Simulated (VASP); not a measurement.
# MoSe2 in VASP: notebook

Runs on MoSe2. Level: PBE. Tasks: single point.

Everything below comes from runs of VASP 6.6.1. Logs are shortened: lines on timing, memory, paths and dates and some standing lists are left out, and cuts for length are marked.

### 1 The slab as given

The cell holds a slab with vacuum, 6 atoms: a = 3.304 Å, b = 3.304 Å, c = 44.295 Å, α = 90.00°, β = 90.00°, γ = 120.00°.

The cell was built by a generator and needn't be a form met in nature.

### 2 Single point, PBE

INCAR reads:

```
ALGO = Normal
DIPOL = 0.5 0.5 0.316
EDIFF = 1E-7
ENCUT = 520
GGA = PE
IDIPOL = 3
ISIF = 2
ISMEAR = 0
LASPH = T
LCHARG = F
LDIPOL = T
LREAL = F
LWAVE = F
NBANDS = 35
NELM = 100
PREC = Accurate
SIGMA = 0.01
```

KPOINTS reads:

```
k-points
0
Gamma
  6 6 1
```

POSCAR reads:

```
MoSe2
1.0
    3.3043660146      0.0000000000      0.0000000000
   -1.6521830073      2.8616649120      0.0000000000
    0.0000000000      0.0000000000     44.2954452752
Mo Se
2 4
Direct
    0.3333333333      0.6666666667      0.2420215666
    0.6666666667      0.3333333333      0.3900976011
    0.6666666667      0.3333333333      0.2794543320
    0.6666666667      0.3333333333      0.2046262436
    0.3333333333      0.6666666667      0.4274929241
    0.3333333333      0.6666666667      0.3526648357
```

Potentials or basis: VASP PAW PBE potentials, release 64 (Mo_sv, Se).

Run with:

```
$ cat potpaw_PBE.64/Mo_sv/POTCAR potpaw_PBE.64/Se/POTCAR > POTCAR
$ mpirun -np 1 vasp_std > vasp.out
```

OUTCAR:

```text
EDIFF = 1E-7
   ENCUT = 520
   GGA = PE
   ISIF = 2
   ISMEAR = 0
   LASPH = T
   LREAL = F
   NELM = 100
   PREC = Accurate

 ion  position               nearest neighbor table
   1  0.333  0.667  0.242-   4 2.53   4 2.53   4 2.53   3 2.53   3 2.53   3 2.53
   2  0.667  0.333  0.390-   5 2.53   5 2.53   5 2.53   6 2.53   6 2.53   6 2.53
   3  0.667  0.333  0.279-   1 2.53   1 2.53   1 2.53
   4  0.667  0.333  0.205-   1 2.53   1 2.53   1 2.53
   5  0.333  0.667  0.427-   2 2.53   2 2.53   2 2.53
   6  0.333  0.667  0.353-   2 2.53   2 2.53   2 2.53

  LATTYP: Found a hexagonal cell.
 ALAT       =     3.3043660146
 C/A-ratio  =    13.4051267564

  Lattice vectors:

 A1 = (   3.3043660146,   0.0000000000,   0.0000000000)
 A2 = (  -1.6521830073,   2.8616649120,   0.0000000000)
 A3 = (   0.0000000000,   0.0000000000,  44.2954452752)

Analysis of symmetry for initial positions (statically):
=====================================================================
 Subroutine PRICEL returns:
 Original cell was already a primitive cell.

 Routine SETGRP: Setting up the symmetry group for a
 hexagonal supercell.

 Subroutine GETGRP returns: Found 12 space group operations
 (whereof  6 operations were pure point group operations)
 out of a pool of 24 trial point group operations.

The static configuration has the point symmetry C_3v.
 The point group associated with its full space group is D_3d.

Analysis of symmetry for dynamics (positions and initial velocities):
=====================================================================
 Subroutine PRICEL returns:
 Original cell was already a primitive cell.

 Routine SETGRP: Setting up the symmetry group for a
 hexagonal supercell.

 Subroutine GETGRP returns: Found 12 space group operations
 (whereof  6 operations were pure point group operations)
 out of a pool of 24 trial point group operations.

The dynamic configuration has the point symmetry C_3v.
 The point group associated with its full space group is D_3d.

 Subroutine INISYM returns: Found 12 space group operations
 (whereof  6 operations are pure point group operations),
 and found     1 'primitive' translations

----------------------------------------------------------------------------------------

                                     Primitive cell

  volume of cell :     418.8572

  direct lattice vectors                    reciprocal lattice vectors
[... 87 lines left out ...]
   PSTRESS=    0.0 pullay stress
   NELECT =      52.0000    total number of electrons
   NUPDOWN=      -1.0000    fix difference up-down
   EMIN   =  10.00;   EMAX   =-10.00  energy-range for DOS
   EFERMI =   0.00;   METHOD = LEGACY
   ISMEAR =     0;   SIGMA  =   0.01  broadening in eV -4-tet -1-fermi 0-gaus
   EFERMI_NEDOS =   21; number of points for ismear=-14 and -15
   IALGO  =     38    algorithm
   IMIX   =      4    mixing-type and parameters
     AMIX     =   0.40;   BMIX     =  1.00
     AMIX_MAG =   1.60;   BMIX_MAG =  1.00
  volume/ion in A,a.u.               =      69.81       471.10
  Fermi-wavevector in a.u.,A,eV,Ry     =   0.816684  1.543309  9.074711  0.666972
  Thomas-Fermi vector in A             =   1.926996
   LORBIT       =      0    0 simple, 1 ext, 2 COOP (PROOUT), +10 PAW based schemes
   GGA     = PE    functional components
   LHFCALC =     F    Hartree Fock is set to
   AEXX    =    0.0000 exact exchange contribution
   IVDW    =     0    specifies the selected vdW correction
   LEPSILON=     F    determine dielectric tensor
   LRPA    =     F    only Hartree local field effects (RPA)
 non-spin polarized calculation
 Gauss-broadening in eV      SIGMA  =   0.01
  energy-cutoff  :      520.00
  volume of cell :      418.86
 maximum number of plane-waves:     11320
 NGX is ok and might be reduce to    28
   NGX = 13   NGY = 13   NGZ =165

 dipolmoment           0.000000      0.000000      0.000019 electrons x Angstroem

 number of electron      51.9999999 magnetization

 dipolmoment           0.000000      0.000000     -0.000000 electrons x Angstroem

 Free energy of the ion-electron system (eV)
  ---------------------------------------------------
  ext. energy  EPLUGINS =         0.00000000
  ---------------------------------------------------
  free energy    TOTEN  =       -39.93704219 eV

  energy without entropy =      -39.93704219  energy(sigma->0) =      -39.93704219

 E-fermi :  -1.6719     XC(G=0):  -3.3586

 val. band max:       -1.8338564320   @ k =   0.0000   0.0000   0.0000
 cond. band min:      -0.5828249163   @ k =   0.1667   0.1667   0.0000
 fundamental gap:      1.2510315157
 Fermi energy:        -1.6719448379

 k-point     1 :       0.0000    0.0000    0.0000
  band No.  band energies     occupation
      1     -62.8542      2.00000
      2     -62.8542      2.00000
      3     -37.0130      2.00000
      4     -37.0130      2.00000
      5     -36.8390      2.00000
      6     -36.8390      2.00000
[... 255 lines left out ...]
     34       2.3476      0.00000
     35       4.1643      0.00000

------------------------ aborting loop because EDIFF is reached ----------------------------------------

 vacuum level on the upper side and lower side of the slab       (xc-potential included)        -0.065        -0.066

  FORCE on cell =-STRESS in cart. coord.  units (eV):
  Direction    XX          YY          ZZ          XY          YZ          ZX
  --------------------------------------------------------------------------------------
  -------------------------------------------------------------------------------------
  Total        1.6951189      1.6951189      2.5736368      0.0000000     -0.0000000      0.0000000
  in kB        6.4840261      6.4840261      9.8444587      0.0000000     -0.0000000      0.0000000
  external PRESSURE =       7.6041703 kB  Pullay stress =       0.0000000 kB

 VOLUME and BASIS-vectors are now :
 -----------------------------------------------------------------------------
  energy-cutoff  :      520.00
  volume of cell :      418.86
      direct lattice vectors                 reciprocal lattice vectors
     3.304366015  0.000000000  0.000000000     0.302629913  0.174723462  0.000000000
    -1.652183007  2.861664912  0.000000000     0.000000000  0.349446924  0.000000000
     0.000000000  0.000000000 44.295445275     0.000000000  0.000000000  0.022575685

 POSITION                                       TOTAL-FORCE (eV/Angst)
 -----------------------------------------------------------------------------------
     -0.00000      1.90778     10.72045        -0.000000      0.000000     -0.015137
      1.65218      0.95389     17.27955         0.000000      0.000000      0.015137
      1.65218      0.95389     12.37855         0.000000     -0.000000      0.237618
      1.65218      0.95389      9.06401         0.000000     -0.000000     -0.329967
     -0.00000      1.90778     18.93599         0.000000     -0.000000      0.329967
     -0.00000      1.90778     15.62145        -0.000000      0.000000     -0.237618
 -----------------------------------------------------------------------------------
    total drift:                               -0.000000      0.000000      0.000010

  FREE ENERGIE OF THE ION-ELECTRON SYSTEM (eV)
  ---------------------------------------------------
  free  energy   TOTEN  =       -39.9370421879 eV

  energy  without entropy=      -39.9370421879  energy(sigma->0) =      -39.93704219

 vacuum level on the upper side and lower side of the slab         3.239         3.238
```

Run time: 3.5 min. Hardware: 1 thread of Intel Xeon Platinum 8559C (Emerald Rapids), shared host; peak memory 0.61 GiB.

What came out:

| Property | Result |
| --- | --- |
| Free energy | -39.9370 eV |
| Largest force | 0.330 eV/Å |
| Band gap on the k mesh | 1.25 eV, indirect (least direct gap 1.44 eV) |

Forces on the atoms (eV/Å):
```
Mo   0.000  0.000 -0.015
Mo   0.000  0.000  0.015
Se   0.000  0.000  0.238
Se   0.000  0.000 -0.330
Se   0.000  0.000  0.330
Se   0.000  0.000 -0.238
```

PBE gaps usually lie below the measured ones, often by a third to a half.

### 3 Single point, PBE

INCAR reads:

```
SYSTEM = MoSe2
PREC     = Accurate       ! precision mode
ENCUT    = 520            ! plane-wave cutoff, eV
EDIFF    = 1E-7           ! SCF threshold, eV
ISMEAR   = 0              ! smearing method
SIGMA    = 0.01           ! smearing width, eV
LREAL    = .False.        ! projectors in reciprocal space
LASPH    = .True.         ! aspherical terms in the spheres
NELM     = 100            ! most SCF steps
ALGO     = Normal         ! electronic algorithm
ISIF     = 2              ! what is computed and relaxed
LWAVE    = .False.        ! write WAVECAR
LCHARG   = .False.        ! write CHGCAR
LDIPOL   = .True.       
IDIPOL   = 3            
DIPOL    = 0.5 0.5 0.316
GGA      = PE             ! functional
NBANDS   = 35             ! bands
```

KPOINTS reads:

```
Automatic mesh
0
Gamma
  6 6 1
  0 0 0
```

POSCAR is that of step 2.

Potentials or basis: VASP PAW PBE potentials, release 64 (Mo_sv, Se).

Run with:

```
$ cat potpaw_PBE.64/Mo_sv/POTCAR potpaw_PBE.64/Se/POTCAR > POTCAR
$ mpirun -np 1 vasp_std > vasp.out
```

OUTCAR:

```text
SYSTEM = MoSe2
   PREC = Accurate
   ENCUT = 520
   EDIFF = 1E-7
   ISMEAR = 0
   LREAL = .False.
   LASPH = .True.
   NELM = 100
   ISIF = 2
   GGA = PE

 ion  position               nearest neighbor table
   1  0.333  0.667  0.242-   4 2.53   4 2.53   4 2.53   3 2.53   3 2.53   3 2.53
   2  0.667  0.333  0.390-   5 2.53   5 2.53   5 2.53   6 2.53   6 2.53   6 2.53
   3  0.667  0.333  0.279-   1 2.53   1 2.53   1 2.53
   4  0.667  0.333  0.205-   1 2.53   1 2.53   1 2.53
   5  0.333  0.667  0.427-   2 2.53   2 2.53   2 2.53
   6  0.333  0.667  0.353-   2 2.53   2 2.53   2 2.53

  LATTYP: Found a hexagonal cell.
 ALAT       =     3.3043660146
 C/A-ratio  =    13.4051267564

  Lattice vectors:

 A1 = (   3.3043660146,   0.0000000000,   0.0000000000)
 A2 = (  -1.6521830073,   2.8616649120,   0.0000000000)
 A3 = (   0.0000000000,   0.0000000000,  44.2954452752)

Analysis of symmetry for initial positions (statically):
=====================================================================
 Subroutine PRICEL returns:
 Original cell was already a primitive cell.

 Routine SETGRP: Setting up the symmetry group for a
 hexagonal supercell.

 Subroutine GETGRP returns: Found 12 space group operations
 (whereof  6 operations were pure point group operations)
 out of a pool of 24 trial point group operations.

The static configuration has the point symmetry C_3v.
 The point group associated with its full space group is D_3d.

Analysis of symmetry for dynamics (positions and initial velocities):
=====================================================================
 Subroutine PRICEL returns:
 Original cell was already a primitive cell.

 Routine SETGRP: Setting up the symmetry group for a
 hexagonal supercell.

 Subroutine GETGRP returns: Found 12 space group operations
 (whereof  6 operations were pure point group operations)
 out of a pool of 24 trial point group operations.

The dynamic configuration has the point symmetry C_3v.
 The point group associated with its full space group is D_3d.

 Subroutine INISYM returns: Found 12 space group operations
 (whereof  6 operations are pure point group operations),
 and found     1 'primitive' translations

----------------------------------------------------------------------------------------

                                     Primitive cell

  volume of cell :     418.8572

  direct lattice vectors                    reciprocal lattice vectors
     3.304366015  0.000000000  0.000000000     0.302629913  0.174723462  0.000000000
    -1.652183007  2.861664912  0.000000000     0.000000000  0.349446924  0.000000000
     0.000000000  0.000000000 44.295445275     0.000000000  0.000000000  0.022575685

  length of vectors
     3.304366015  3.304366015 44.295445275     0.349446924  0.349446924  0.022575685

  position of ions in fractional coordinates (direct lattice)
     0.333333333  0.666666667  0.242021567
     0.666666667  0.333333333  0.390097601
     0.666666667  0.333333333  0.279454332
     0.666666667  0.333333333  0.204626244
     0.333333333  0.666666667  0.427492924
     0.333333333  0.666666667  0.352664836

  ion indices of the primitive-cell ions
   primitive index   ion index
                 1           1
                 2           2
                 3           3
                 4           4
[... 39 lines left out ...]
   number of dos      NEDOS =    301   number of ions     NIONS =      6
   total plane-waves  NPLWV = 263424
   dimension x,y,z NGX =    28 NGY =   28 NGZ =  336
   dimension x,y,z NGXF=    56 NGYF=   56 NGZF=  672
   ions per type =               2   4
   NGX,Y,Z   is equivalent  to a cutoff of  14.09, 14.09, 12.61 a.u.
   NGXF,Y,Z  is equivalent  to a cutoff of  28.17, 28.17, 25.22 a.u.
 SYSTEM =  MoSe2
   PREC   = accura    normal or accurate (medium, high low for compatibility)
   ISTART =      0    job   : 0-new  1-cont  2-samecut
   ICHARG =      2    charge: 1-file 2-atom 10-const
   ISPIN  =      1    spin polarized calculation?
   LNONCOLLINEAR =      F non collinear calculations
   LSORBIT =      F    spin-orbit coupling
   LASPH  =      T    aspherical Exc in radial PAW
   ENCUT  =  520.0 eV  38.22 Ry    6.18 a.u.   6.14  6.14 82.36*2*pi/ulx,y,z
   NELM   =    100;   NELMIN=  2; NELMDL= -5     # of ELM steps
   EDIFF  = 0.1E-06   stopping-criterion for ELM
   LREAL  =      F    real-space projection
   EDIFFG = 0.1E-05   stopping-criterion for IOM
   NSW    =      0    number of steps for IOM
   IBRION =     -1    ionic relax: 0-MD 1-quasi-New 2-CG
   NFREE  =      0    steps in history (QN), initial steepest desc. (CG)
   ISIF   =      2    stress and relaxation
   ISYM   =      2    0-nonsym 1-usesym 2-fastsym
   POTIM  = 0.5000    time-step for ionic-motion
   TEBEG  =    0.0;   TEEND  =   0.0 temperature during run
   PSTRESS=    0.0 pullay stress
   NELECT =      52.0000    total number of electrons
   NUPDOWN=      -1.0000    fix difference up-down
   EMIN   =  10.00;   EMAX   =-10.00  energy-range for DOS
   EFERMI =   0.00;   METHOD = LEGACY
   ISMEAR =     0;   SIGMA  =   0.01  broadening in eV -4-tet -1-fermi 0-gaus
   EFERMI_NEDOS =   21; number of points for ismear=-14 and -15
   IALGO  =     38    algorithm
   IMIX   =      4    mixing-type and parameters
     AMIX     =   0.40;   BMIX     =  1.00
     AMIX_MAG =   1.60;   BMIX_MAG =  1.00
  volume/ion in A,a.u.               =      69.81       471.10
  Fermi-wavevector in a.u.,A,eV,Ry     =   0.816684  1.543309  9.074711  0.666972
  Thomas-Fermi vector in A             =   1.926996
   LORBIT       =      0    0 simple, 1 ext, 2 COOP (PROOUT), +10 PAW based schemes
   GGA     = PE    functional components
   LHFCALC =     F    Hartree Fock is set to
   AEXX    =    0.0000 exact exchange contribution
   IVDW    =     0    specifies the selected vdW correction
   LEPSILON=     F    determine dielectric tensor
   LRPA    =     F    only Hartree local field effects (RPA)
 non-spin polarized calculation
 Gauss-broadening in eV      SIGMA  =   0.01
  energy-cutoff  :      520.00
  volume of cell :      418.86
 maximum number of plane-waves:     11320
 NGX is ok and might be reduce to    28
   NGX = 13   NGY = 13   NGZ =165

 dipolmoment           0.000000      0.000000      0.000019 electrons x Angstroem

 number of electron      51.9999999 magnetization

 dipolmoment           0.000000      0.000000     -0.000000 electrons x Angstroem

 Free energy of the ion-electron system (eV)
  ---------------------------------------------------
  ext. energy  EPLUGINS =         0.00000000
  ---------------------------------------------------
  free energy    TOTEN  =       -39.93704219 eV

  energy without entropy =      -39.93704219  energy(sigma->0) =      -39.93704219

 E-fermi :  -1.6719     XC(G=0):  -3.3586

 val. band max:       -1.8338564320   @ k =   0.0000   0.0000   0.0000
 cond. band min:      -0.5828249163   @ k =   0.1667   0.1667   0.0000
 fundamental gap:      1.2510315157
 Fermi energy:        -1.6719448379

 k-point     1 :       0.0000    0.0000    0.0000
  band No.  band energies     occupation
      1     -62.8542      2.00000
      2     -62.8542      2.00000
      3     -37.0130      2.00000
      4     -37.0130      2.00000
      5     -36.8390      2.00000
      6     -36.8390      2.00000
[... 255 lines left out ...]
     34       2.3476      0.00000
     35       4.1643      0.00000

------------------------ aborting loop because EDIFF is reached ----------------------------------------

 vacuum level on the upper side and lower side of the slab       (xc-potential included)        -0.065        -0.066

  FORCE on cell =-STRESS in cart. coord.  units (eV):
  Direction    XX          YY          ZZ          XY          YZ          ZX
  --------------------------------------------------------------------------------------
  -------------------------------------------------------------------------------------
  Total        1.6951189      1.6951189      2.5736368      0.0000000     -0.0000000      0.0000000
  in kB        6.4840261      6.4840261      9.8444587      0.0000000     -0.0000000      0.0000000
  external PRESSURE =       7.6041703 kB  Pullay stress =       0.0000000 kB

 VOLUME and BASIS-vectors are now :
 -----------------------------------------------------------------------------
  energy-cutoff  :      520.00
  volume of cell :      418.86
      direct lattice vectors                 reciprocal lattice vectors
     3.304366015  0.000000000  0.000000000     0.302629913  0.174723462  0.000000000
    -1.652183007  2.861664912  0.000000000     0.000000000  0.349446924  0.000000000
     0.000000000  0.000000000 44.295445275     0.000000000  0.000000000  0.022575685

 POSITION                                       TOTAL-FORCE (eV/Angst)
 -----------------------------------------------------------------------------------
     -0.00000      1.90778     10.72045        -0.000000      0.000000     -0.015137
      1.65218      0.95389     17.27955         0.000000      0.000000      0.015137
      1.65218      0.95389     12.37855         0.000000     -0.000000      0.237618
      1.65218      0.95389      9.06401         0.000000     -0.000000     -0.329967
     -0.00000      1.90778     18.93599         0.000000     -0.000000      0.329967
     -0.00000      1.90778     15.62145        -0.000000      0.000000     -0.237618
 -----------------------------------------------------------------------------------
    total drift:                               -0.000000      0.000000      0.000010

  FREE ENERGIE OF THE ION-ELECTRON SYSTEM (eV)
  ---------------------------------------------------
  free  energy   TOTEN  =       -39.9370421879 eV

  energy  without entropy=      -39.9370421879  energy(sigma->0) =      -39.93704219

 vacuum level on the upper side and lower side of the slab         3.239         3.238
```

Wall time 3.6 min (1 thread of Intel Xeon Platinum 8559C (Emerald Rapids), shared host); peak memory 0.61 GiB.

What came out:

* Free energy: -39.9370 eV
* Largest force: 0.330 eV/Å
* Band gap on the k mesh: 1.25 eV, indirect (least direct gap 1.44 eV)

Forces on the atoms (eV/Å):
```
Mo   0.000  0.000 -0.015
Mo   0.000  0.000  0.015
Se   0.000  0.000  0.238
Se   0.000  0.000 -0.330
Se   0.000  0.000  0.330
Se   0.000  0.000 -0.238
```

Levels at points of the mesh, in eV from the valence-band top:
```
           k point  band 22  band 23  band 24  band 25  band 26  band 27  band 28  band 29  band 30  band 31
(0.00, 0.00, 0.00)    -1.40    -1.38    -1.38    -0.60     0.00     2.65     2.65     2.68     2.68     2.90
(0.50, 0.00, 0.00)    -2.04    -0.94    -0.94    -0.90    -0.84     1.69     1.71     2.06     2.20     3.11
```

A hybrid or GW would open this gap; PBE tends to underestimate it.
